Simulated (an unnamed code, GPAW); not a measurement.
# 1,4-phenylene between two Pd chains: relaxation, then transmission at several levels, part 3 of 4

Wanted: T(E) of 1,4-phenylene between two Pd chains at a relaxed geometry in two programs, beside the unrelaxed structure.

GPAW 26.7.0 and the unnamed code; unnamed-code plane waves; relaxation of the junction with the lead ends held; PAW set soft_1 (the session's first sound run).

So far, transmission at the Fermi level (one spin): step 3 (plane-wave reference (PBE)) 1.01.

## 4. Double-zeta polarised basis

The script solves lead and junction separately, takes H and S in the orbital basis, and joins semi-infinite leads through their self-energies; the dzp basis is the working standard.

This step: GPAW LCAO, PAW setups; Landauer transmission from Green's functions with principal layers (ASE), zero bias (GPAW 26.7.0).

run.py reads:

```python
import json
import numpy as np
from ase import Atoms
from ase.transport.calculators import TransportCalculator
from gpaw import GPAW, FermiDirac
from gpaw.lcao.tools import get_lcao_hamiltonian
from scipy.linalg import eigh

# The junction with lead layers at both ends, along the third cell vector
device = Atoms(
    ['Pd', 'Pd', 'Pd', 'Pd', 'Pd', 'Pd', 'Pd', 'Pd', 'C', 'H', 'H', 'C', 'C', 'C', 'C', 'H', 'H', 'C', 'Pd', 'Pd', 'Pd', 'Pd', 'Pd', 'Pd', 'Pd', 'Pd'],
    positions=[
        [5.39909, 4.50000, 1.25000],
        [5.39909, 4.50000, 3.75000],
        [5.39909, 4.50000, 6.25000],
        [5.39909, 4.50000, 8.75000],
        [5.39909, 4.50000, 11.25000],
        [5.39909, 4.50000, 13.75000],
        [5.42411, 4.29609, 16.34811],
        [5.40175, 5.18231, 18.90449],
        [5.41549, 4.68112, 20.81784],
        [7.58436, 4.58260, 21.00491],
        [3.24507, 4.66422, 21.01658],
        [6.62379, 4.61627, 21.52206],
        [4.20913, 4.66317, 21.52857],
        [6.62714, 4.61656, 22.93633],
        [4.21246, 4.66278, 22.94266],
        [7.59069, 4.58256, 23.44792],
        [3.25113, 4.66514, 23.45957],
        [5.42249, 4.68122, 23.64693],
        [5.42849, 5.17984, 25.56078],
        [5.41803, 4.29889, 28.12033],
        [5.39909, 4.50000, 30.71965],
        [5.39909, 4.50000, 33.21965],
        [5.39909, 4.50000, 35.71965],
        [5.39909, 4.50000, 38.21965],
        [5.39909, 4.50000, 40.71965],
        [5.39909, 4.50000, 43.21965]],
    cell=[[10.79818, 0.0, 0.0], [0.0, 9.0, 0.0], [0.0, 0.0, 44.46965]],
    pbc=True)

# One principal layer of the lead: the first 5 atoms of the device
lead = Atoms(
    ['Pd', 'Pd', 'Pd', 'Pd', 'Pd'],
    positions=[
        [5.39909, 4.50000, 1.25000],
        [5.39909, 4.50000, 3.75000],
        [5.39909, 4.50000, 6.25000],
        [5.39909, 4.50000, 8.75000],
        [5.39909, 4.50000, 11.25000]],
    cell=[[10.79818, 0.0, 0.0], [0.0, 9.0, 0.0], [0.0, 0.0, 12.5]],
    pbc=True)

settings = dict(mode='lcao', basis='dzp', xc='PBE', h=0.2,
                occupations=FermiDirac(0.1), maxiter=250,
                mixer=dict(beta=0.1, nmaxold=8, weight=100.0),
                convergence=dict(density=0.0001))
energies = np.arange(-2, 2 + 1e-9, 0.025)
eta = 0.0001
n1, n2 = 1, 1
# k and -k transmit alike, so half of the mesh across the current serves
mesh = [(i, j) for i in range(n1) for j in range(n2) if (i, j) <= (-i % n1, -j % n2)]
weights = np.array([1 if (i, j) == (-i % n1, -j % n2) else 2 for i, j in mesh]) / (n1 * n2)

# [... helper functions left out ...]
fermi_lead = ground_state(lead, (1, 1, 9), 'lead.txt')
fermi_device = ground_state(device, (1, 1, 2), 'device.txt')
# [... loop over the mesh left out, but for ...]
        # Shift the lead onto the potential of the device's first layer
        shift = ((H[:, 0, 0] - H0[:, 0, 0]) / S0[0, 0]).real.mean()
# [...]
kT = 8.617333e-5 * 300
bias = [0.1, 0.2, 0.5, 1.0, 1.5, 2.0]
# [... integrals and printing left out ...]
```

Run with:

```console
OMP_NUM_THREADS=1 OPENBLAS_NUM_THREADS=1 python run.py
```

Numbers of over 12 decimals in the logs are rounded to 6 here.

The program printed:

```text
basis functions: device 530, principal layer 135
Fermi level: lead -4.1920 eV, device -4.0582 eV; lead shifted by -0.0012 eV
largest coupling past the next layer 1.07e-04 eV, largest misfit of the first layer 0.029 eV
  E-E_F (eV)   T (one spin)  channels
    -2.000    8.1264e-01    3.0000
    -1.975    8.3884e-01    3.0000
    -1.950    8.6237e-01    3.0000
    -1.925    8.8327e-01    3.0000
    -1.900    9.0181e-01    3.0000
    -1.875    9.1817e-01    3.0000
    -1.850    9.3346e-01    3.0000
    -1.825    9.4998e-01    3.0000
    -1.800    9.7539e-01    3.0000
    -1.775    1.0412e+00    3.0000
    -1.750    1.3005e+00    3.0000
    -1.725    1.9168e+00    3.0000
    -1.700    1.7812e+00    3.0000
    -1.675    1.5687e+00    3.0000
    -1.650    1.4927e+00    3.0000
    -1.625    1.4734e+00    3.0000
[...]
1.825    5.4486e-03    1.0000
     1.850    5.0766e-03    1.0000
     1.875    4.7232e-03    1.0000
     1.900    4.3871e-03    1.0000
     1.925    4.0668e-03    1.0000
     1.950    3.7614e-03    1.0000
     1.975    3.4697e-03    1.0000
     2.000    3.1909e-03    1.0000
conductance at 300 K: 0.99727 G0 a cell; thermopower 11.38 uV/K
current from the zero-bias T(E) at 0.1 V: 7.7003 uA
current from the zero-bias T(E) at 0.2 V: 15.26 uA
current from the zero-bias T(E) at 0.5 V: 36.153 uA
current from the zero-bias T(E) at 1.0 V: 62.458 uA
current from the zero-bias T(E) at 1.5 V: 88.126 uA
current from the zero-bias T(E) at 2.0 V: 108.98 uA
```

This step gave:

| Item | Value |
| --- | --- |
| conductance | 0.9973 G₀ |
| largest coupling past the next principal layer | 1.07e-4 eV |
| largest misfit of the first principal layer | 0.02868 eV |
| shift that aligns the lead | -0.001170 eV |
| basis functions of the junction | 530 |
| basis functions of a principal layer | 135 |
| transmission at the Fermi level (one spin) | 1.008 |

One spin. Transmission, zone mean against energy, zero at the Fermi level:

```csv
energy (eV),"transmission, zone mean"
-2.000,0.813
-1.900,0.902
-1.800,0.975
-1.725,1.92
-1.700,1.78
-1.600,1.47
-1.500,1.27
-1.400,1.07
-1.300,1.02
-1.200,1.01
-1.100,1.01
-1.000,1.05
-0.900,0.948
-0.800,0.959
-0.700,1.15
-0.600,1.13
-0.500,1.19
-0.450,1.17
-0.400,0.844
-0.300,0.774
-0.200,1.13
-0.175,1.15
-0.100,1.12
0.000,1.01
0.100,0.803
0.200,0.692
0.300,0.546
0.400,0.414
0.500,0.304
0.600,0.218
0.700,0.154
0.800,0.109
0.900,0.0770
1.000,0.0552
1.100,0.0402
1.200,0.0297
1.300,0.0223
1.400,0.0169
1.500,0.0129
1.600,0.00994
1.700,0.00765
1.800,0.00584
1.900,0.00439
2.000,0.00319
```

Crossings of the lead's bands, unfolded to its shortest repeat. Table of open channels, zone mean by energy, zero at the Fermi level:

| energy (eV) | open channels, zone mean |
| --- | --- |
| -2.000 | 3 |
| -1.800 | 3 |
| -1.600 | 3 |
| -1.400 | 3 |
| -1.200 | 3 |
| -1.000 | 5 |
| -0.800 | 5 |
| -0.600 | 5 |
| -0.400 | 4 |
| -0.200 | 4 |
| 0.000 | 4 |
| 0.200 | 1 |
| 0.400 | 1 |
| 0.600 | 1 |
| 0.800 | 1 |
| 1.000 | 1 |
| 1.200 | 1 |
| 1.400 | 1 |
| 1.600 | 1 |
| 1.800 | 1 |
| 2.000 | 1 |

Not self-consistent under bias; the bias window is split evenly. The current through one cell, from the zero-bias transmission by bias:

```
bias (V)  current through one cell, from the zero-bias transmission (μA)
   0.100                                                            7.70
   0.200                                                            15.3
   0.500                                                            36.2
   1.000                                                            62.5
   1.500                                                            88.1
   2.000                                                             109
```

The transmission of the three most open eigenchannels by energy, zero at the Fermi level:

| energy (eV) | channel 1 | channel 2 | channel 3 |
| --- | --- | --- | --- |
| -2.000 | 0.812 | 5.5e-4 | 7.4e-5 |
| -1.900 | 0.900 | 8.7e-4 | 8.2e-4 |
| -1.800 | 0.949 | 0.0253 | 0.00134 |
| -1.700 | 0.972 | 0.807 | 0.00208 |
| -1.600 | 0.981 | 0.483 | 0.00321 |
| -1.500 | 0.984 | 0.277 | 0.00482 |
| -1.400 | 0.983 | 0.0768 | 0.00687 |
| -1.300 | 0.983 | 0.0269 | 0.00874 |
| -1.200 | 0.985 | 0.0144 | 0.00895 |
| -1.100 | 0.994 | 0.0138 | 0.00534 |
| -1.000 | 0.987 | 0.0639 | 2.3e-4 |
| -0.900 | 0.830 | 0.114 | 0.00369 |
| -0.800 | 0.873 | 0.0553 | 0.0303 |
| -0.700 | 0.997 | 0.144 | 0.0137 |
| -0.600 | 0.974 | 0.142 | 0.0102 |
| -0.500 | 0.933 | 0.253 | 0.00485 |
| -0.400 | 0.803 | 0.0309 | 0.0101 |
| -0.300 | 0.526 | 0.244 | 0.00378 |
| -0.200 | 0.876 | 0.250 | 0.00253 |
| -0.100 | 0.975 | 0.144 | 0.00180 |
| 0.000 | 0.926 | 0.0809 | 0.00102 |
| 0.100 | 0.785 | 0.0175 | 1.9e-4 |
| 0.200 | 0.692 | 1.4e-8 | 1.0e-12 |
| 0.300 | 0.546 | 1.4e-8 | 0 |
| 0.400 | 0.414 | 1.4e-8 | 0 |
| 0.500 | 0.304 | 1.4e-8 | 0 |
| 0.600 | 0.218 | 1.4e-8 | 0 |
| 0.700 | 0.154 | 1.5e-8 | 0 |
| 0.800 | 0.109 | 1.5e-8 | 0 |
| 0.900 | 0.0770 | 1.5e-8 | 0 |
| 1.000 | 0.0552 | 1.5e-8 | 0 |
| 1.100 | 0.0402 | 1.5e-8 | 0 |
| 1.200 | 0.0297 | 1.5e-8 | 0 |
| 1.300 | 0.0223 | 1.6e-8 | 0 |
| 1.400 | 0.0169 | 1.6e-8 | 0 |
| 1.500 | 0.0129 | 1.6e-8 | 0 |
| 1.600 | 0.00994 | 1.6e-8 | 0 |
| 1.700 | 0.00765 | 1.6e-8 | 0 |
| 1.800 | 0.00584 | 1.6e-8 | 0 |
| 1.900 | 0.00439 | 1.6e-8 | 0 |
| 2.000 | 0.00319 | 1.6e-8 | 0 |

At the Fermi level T is 1.01 against 1.01 in plane waves. Couplings past the next layer reach 1.1e-4 eV, small enough to drop; the matrix elements of the cell's first layer differ from the bulk lead's by up to 0.029 eV. That layer keeps its own values in the calculation, and only beyond it is the lead taken as perfect. The Fermi levels of lead and junction count from different zeros of potential, one for each periodic cell; with both set to zero, the small remaining shift is what aligns them. By hand: G = 0.9973 × 77.48 μS = 77.3 μS, a resistance of 12.9 kΩ; at 0.1 V a linear junction would pass 7.73 μA, and the integral over the bias window gives 7.70 μA.

## 5. GPAW, szp: basis = "szp(dzp)"

One radial function a shell plus polarisation makes the matrices smaller; the question is what that costs.

Edit run.py of step 4 so:

```diff
@@ -53,3 +53,3 @@
 
-settings = dict(mode='lcao', basis='dzp', xc='PBE', h=0.2,
+settings = dict(mode='lcao', basis='szp(dzp)', xc='PBE', h=0.2,
                 occupations=FermiDirac(0.1), maxiter=250,
```

The program printed:

```text
basis functions: device 310, principal layer 75
Fermi level: lead -4.3540 eV, device -4.3383 eV; lead shifted by -0.0006 eV
largest coupling past the next layer 1.09e-04 eV, largest misfit of the first layer 0.041 eV
  E-E_F (eV)   T (one spin)  [channel counts left out]
    -2.000    1.0170e+00
    -1.975    1.1094e+00
    -1.950    1.8674e+00
[...]
1.975    1.2023e-03
     2.000    1.1198e-03
conductance at 300 K: 0.8846 G0 a cell; thermopower -5.623 uV/K
current from the zero-bias T(E) at 0.1 V: 6.8819 uA
current from the zero-bias T(E) at 0.2 V: 13.913 uA
current from the zero-bias T(E) at 0.5 V: 32.385 uA
current from the zero-bias T(E) at 1.0 V: 44.672 uA
current from the zero-bias T(E) at 1.5 V: 61.959 uA
current from the zero-bias T(E) at 2.0 V: 82.502 uA
```

This step gave:

```
conductance                                    : 0.8846 G₀
largest coupling past the next principal layer : 1.09e-4 eV
largest misfit of the first principal layer    : 0.04094 eV
shift that aligns the lead                     : -5.94e-4 eV
basis functions of the junction                : 310
basis functions of a principal layer           : 75
transmission at the Fermi level (one spin)     : 0.8742
```

The conductance, 0.885 G₀, lies 11 % below that of the dzp run.

## 6. GPAW, sz: basis = "sz(dzp)"

One function for each valence shell of the setup, as for a first survey of a large system.

Edit run.py of step 5 so:

```diff
@@ -53,3 +53,3 @@
 
-settings = dict(mode='lcao', basis='szp(dzp)', xc='PBE', h=0.2,
+settings = dict(mode='lcao', basis='sz(dzp)', xc='PBE', h=0.2,
                 occupations=FermiDirac(0.1), maxiter=250,
```

The program printed:

```text
basis functions: device 220, principal layer 60
Fermi level: lead -4.3722 eV, device -4.3754 eV; lead shifted by 0.0001 eV
largest coupling past the next layer 1.08e-04 eV, largest misfit of the first layer 0.024 eV
  E-E_F (eV)   T (one spin)  [channel counts left out]
    -2.000    9.6011e-01
    -1.975    9.7045e-01
    -1.950    9.7980e-01
[...]
1.975    6.2296e-03
     2.000    6.1641e-03
conductance at 300 K: 0.94003 G0 a cell; thermopower -2.718 uV/K
current from the zero-bias T(E) at 0.1 V: 7.3003 uA
current from the zero-bias T(E) at 0.2 V: 14.667 uA
current from the zero-bias T(E) at 0.5 V: 32.824 uA
current from the zero-bias T(E) at 1.0 V: 43.555 uA
current from the zero-bias T(E) at 1.5 V: 55.71 uA
current from the zero-bias T(E) at 2.0 V: 73.22 uA
```

Numbers from this step:

- conductance: 0.9400 G₀
- largest coupling past the next principal layer: 1.08e-4 eV
- largest misfit of the first principal layer: 0.02446 eV
- shift that aligns the lead: 8.32e-5 eV
- basis functions of the junction: 220
- basis functions of a principal layer: 60
- transmission at the Fermi level (one spin): 0.9331

One spin. Transmission, zone mean against energy, zero at the Fermi level:

```csv
energy (eV),"transmission, zone mean"
-2.000,0.960
-1.900,1.00
-1.800,1.15
-1.750,1.21
-1.700,1.13
-1.600,1.01
-1.500,0.979
-1.400,0.964
-1.300,0.966
-1.200,1.01
-1.125,1.08
-1.100,1.05
-1.000,1.02
-0.900,0.906
-0.800,0.773
-0.700,0.639
-0.600,0.557
-0.575,0.662
-0.500,0.299
-0.400,0.221
-0.300,0.230
-0.200,0.742
-0.150,1.04
-0.100,0.956
0.000,0.933
0.100,0.993
0.200,0.725
0.300,0.382
0.400,0.211
0.500,0.128
0.600,0.0829
0.700,0.0565
0.800,0.0401
0.900,0.0295
1.000,0.0225
1.100,0.0177
1.200,0.0143
1.300,0.0119
1.400,0.0102
1.500,0.00895
1.600,0.00802
1.700,0.00734
1.800,0.00683
1.900,0.00645
2.000,0.00616
```

The conductance, 0.940 G₀, lies 5.7 % below that of the dzp run.

## 7. revPBE in the dzp basis: xc = "revPBE"

Back in the dzp basis, the functional changes from PBE to revPBE, to set the spread between functionals beside that between bases.

Edit run.py of step 6 so:

```diff
@@ -53,3 +53,3 @@
 
-settings = dict(mode='lcao', basis='sz(dzp)', xc='PBE', h=0.2,
+settings = dict(mode='lcao', basis='dzp', xc='revPBE', h=0.2,
                 occupations=FermiDirac(0.1), maxiter=250,
```

The program printed:

```text
basis functions: device 530, principal layer 135
Fermi level: lead -4.0438 eV, device -3.9135 eV; lead shifted by -0.0018 eV
largest coupling past the next layer 1.03e-04 eV, largest misfit of the first layer 0.028 eV
  E-E_F (eV)   T (one spin)  [channel counts left out]
    -2.000    8.3783e-01
    -1.975    8.6327e-01
    -1.950    8.8575e-01
[...]
1.975    3.0005e-03
     2.000    2.7384e-03
conductance at 300 K: 1.0013 G0 a cell; thermopower 10.49 uV/K
current from the zero-bias T(E) at 0.1 V: 7.7293 uA
current from the zero-bias T(E) at 0.2 V: 15.307 uA
current from the zero-bias T(E) at 0.5 V: 35.987 uA
current from the zero-bias T(E) at 1.0 V: 61.342 uA
current from the zero-bias T(E) at 1.5 V: 87.089 uA
current from the zero-bias T(E) at 2.0 V: 107.93 uA
```

This step gave:

- conductance: 1.001 G₀
- largest coupling past the next principal layer: 1.03e-4 eV
- largest misfit of the first principal layer: 0.02815 eV
- shift that aligns the lead: -0.001810 eV
- basis functions of the junction: 530
- basis functions of a principal layer: 135
- transmission at the Fermi level (one spin): 1.013

The conductance, 1.00 G₀, lies 0.4 % above that of the dzp run.

## 8. The structure as built: geometry = "as built"

The dzp basis with PBE on the structure as first built shows what the relaxation was worth.

Edit run.py of step 7 so:

```diff
@@ -18,16 +18,16 @@
         [5.39909, 4.50000, 13.75000],
-        [5.42411, 4.29609, 16.34811],
-        [5.40175, 5.18231, 18.90449],
-        [5.41549, 4.68112, 20.81784],
-        [7.58436, 4.58260, 21.00491],
-        [3.24507, 4.66422, 21.01658],
-        [6.62379, 4.61627, 21.52206],
-        [4.20913, 4.66317, 21.52857],
-        [6.62714, 4.61656, 22.93633],
-        [4.21246, 4.66278, 22.94266],
-        [7.59069, 4.58256, 23.44792],
-        [3.25113, 4.66514, 23.45957],
-        [5.42249, 4.68122, 23.64693],
-        [5.42849, 5.17984, 25.56078],
-        [5.41803, 4.29889, 28.12033],
+        [5.39909, 4.50000, 16.25000],
+        [5.39909, 4.50000, 18.75000],
+        [5.39909, 4.50000, 20.84000],
+        [7.54818, 4.50000, 20.99405],
+        [3.25000, 4.50000, 20.99405],
+        [6.60705, 4.50000, 21.53741],
+        [4.19114, 4.50000, 21.53741],
+        [6.60705, 4.50000, 22.93224],
+        [4.19114, 4.50000, 22.93224],
+        [7.54818, 4.50000, 23.47560],
+        [3.25000, 4.50000, 23.47560],
+        [5.39909, 4.50000, 23.62965],
+        [5.39909, 4.50000, 25.71965],
+        [5.39909, 4.50000, 28.21965],
         [5.39909, 4.50000, 30.71965],
@@ -53,3 +53,3 @@
 
-settings = dict(mode='lcao', basis='dzp', xc='revPBE', h=0.2,
+settings = dict(mode='lcao', basis='dzp', xc='PBE', h=0.2,
                 occupations=FermiDirac(0.1), maxiter=250,
```

The program printed:

```text
basis functions: device 530, principal layer 135
Fermi level: lead -4.1920 eV, device -4.0970 eV; lead shifted by -0.0003 eV
largest coupling past the next layer 1.07e-04 eV, largest misfit of the first layer 0.078 eV
  E-E_F (eV)   T (one spin)  [channel counts left out]
    -2.000    1.2375e+00
    -1.975    1.2338e+00
    -1.950    1.2304e+00
[...]
1.975    6.8393e-05
     2.000    4.4802e-05
conductance at 300 K: 1.0715 G0 a cell; thermopower 5.767 uV/K
current from the zero-bias T(E) at 0.1 V: 8.2342 uA
current from the zero-bias T(E) at 0.2 V: 16.096 uA
current from the zero-bias T(E) at 0.5 V: 38.697 uA
current from the zero-bias T(E) at 1.0 V: 75.049 uA
current from the zero-bias T(E) at 1.5 V: 99.782 uA
current from the zero-bias T(E) at 2.0 V: 121.96 uA
```

This step gave:

- conductance: 1.072 G₀
- largest coupling past the next principal layer: 1.07e-4 eV
- largest misfit of the first principal layer: 0.07802 eV
- shift that aligns the lead: -3.44e-4 eV
- transmission at the Fermi level (one spin): 1.095

One spin. Transmission, zone mean against energy, zero at the Fermi level:

```csv
energy (eV),"transmission, zone mean"
-2.000,1.24
-1.800,1.19
-1.600,1.07
-1.400,1.02
-1.200,1.03
-1.000,1.05
-0.950,1.28
-0.800,1.04
-0.600,0.967
-0.475,1.16
-0.400,1.06
-0.200,1.03
0.000,1.10
0.200,0.948
0.275,0.974
0.400,0.843
0.600,0.258
0.800,0.0661
1.000,0.0226
1.200,0.00902
1.400,0.00373
1.600,0.00143
1.800,4.2e-4
2.000,4.5e-5
```

The conductance, 1.07 G₀, lies 7.4 % above that of the dzp run.

## 9. Cost and result by level

Times are wall times on the hardware named with each run. Results by setting:

```csv
no.,run,conductance (G₀),time,memory (GiB)
1,pw PBE,0.9955,4.7 min,7.0
2,dzp,0.9973,-,-
3,szp,0.8846,-,-
4,sz,0.9400,-,-
5,dzp revPBE,1.001,-,-
6,asbuilt,1.072,-,-
```

(Continued in part 4 of 4.)

[Logs are printed without paths, hosts, clocks, repeated set-up lines and the standing remarks that a program may print on its own settings, such as how far it seeks lower states.]

[Hosts, paths, dates, database ids (printed as entryN), source tags and the programs' standing remarks are cut or masked in the printed files.]
